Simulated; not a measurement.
Theory: DFT PBE, scalar-relativistic, plane waves, PAW. All cells share a 420 eV cutoff and Γ-centred k meshes spaced at most about 0.3 Å⁻¹ (about 0.25 or finer for metals, 2π included). Spin is collinear in cells that carry moments; the others ran without spin or lost their moments.

Each guess is relaxed in cell and atoms at zero pressure, on a coarse mesh first where it starts far from rest and then on a converged one. The steps can't lower the symmetry of the start, but it can rise. Energies are static (0 K, no zero-point motion).

Two unrelaxed guesses for WBrF₄:

Guess 1.

```
W Br F
1.0
     3.60622   -3.61857    0.00000
     3.60622    3.61857    0.00000
     0.00000    0.00000    3.33860
W Br F
1 1 4
Direct
  0.00000 0.00000 0.00000
  0.50000 0.50000 0.50000
  0.20337 0.20337 0.50000
  0.79663 0.79663 0.50000
  0.68597 0.31403 0.00000
  0.31403 0.68597 0.00000
```

Guess 2.

```
W Br F
1.0
    -2.94233    2.94233    2.43160
     2.94233   -2.94233    2.43160
     2.94233    2.94233   -2.43160
W Br F
1 1 4
Direct
  0.00000 0.00000 0.00000
  0.50000 0.50000 0.00000
  0.91399 0.41399 0.82798
  0.58601 0.08601 0.17202
  0.08601 0.91399 0.50000
  0.41399 0.58601 0.50000
```

Question: Which guess leads to the lower structure, and by how much?

Answer: Guess 1 ends lower, by 1.12 eV/atom. Guess 1: Cmmm at 14.5 Å³/atom → Cmmm at 26.8 Å³/atom; Guess 2: I422 at 14.0 Å³/atom → I422 at 13.9 Å³/atom. Counting Br or F atoms around W (for each partner element, those within 1.25 times its shortest distance or 1.15 times the sum of covalent radii, where it is the nearest in units of that sum or under 1.3; a plus sign parts groups by distance over the sum of covalent radii), the end of guess 1 has W 6 and the end of guess 2 has W 2+8. End of guess 1. Conventional cell: a = 9.346 Å, b = 10.391 Å, c = 3.307 Å. W has 2 F at 1.83 Å and 4 F at 2.04 Å; Br has 2 Br at 3.31 Å, 2 F at 3.47 Å and 4 F at 3.75 Å; F on a site of symmetry 2mm has 2 W at 2.04 Å, 1 F at 2.41 Å, 4 F at 2.74 Å, 2 F at 3.31 Å and 1 Br at 3.47 Å; 1 more site not described. End of guess 2. Conventional cell: a = 5.813 Å, c = 4.952 Å. Around W lie 8 F at 2.44 Å and 2 Br at 2.48 Å; Br is surrounded by 8 F at 2.44 Å and 2 W at 2.48 Å; around F lie 2 Br at 2.44 Å, 2 W at 2.44 Å and 2 F at 2.63 Å.

Ends held by symmetry can be saddle points. Weakly bound directions are ill-defined at this level, which has no dispersion term (Cmmm), and this can change margins and order among such cells. Spin–orbit coupling, which can matter for W, is left out. In Cmmm an odd number of electrons in the primitive cell allows no gap without spin; a larger cell or a magnetic state could open one. A magnetic state wasn't ruled out in cells without spin, among them Cmmm. The magnetic state reached may not be the lowest. Some candidate types were left out of the draw beforehand, so a known form may be missing.
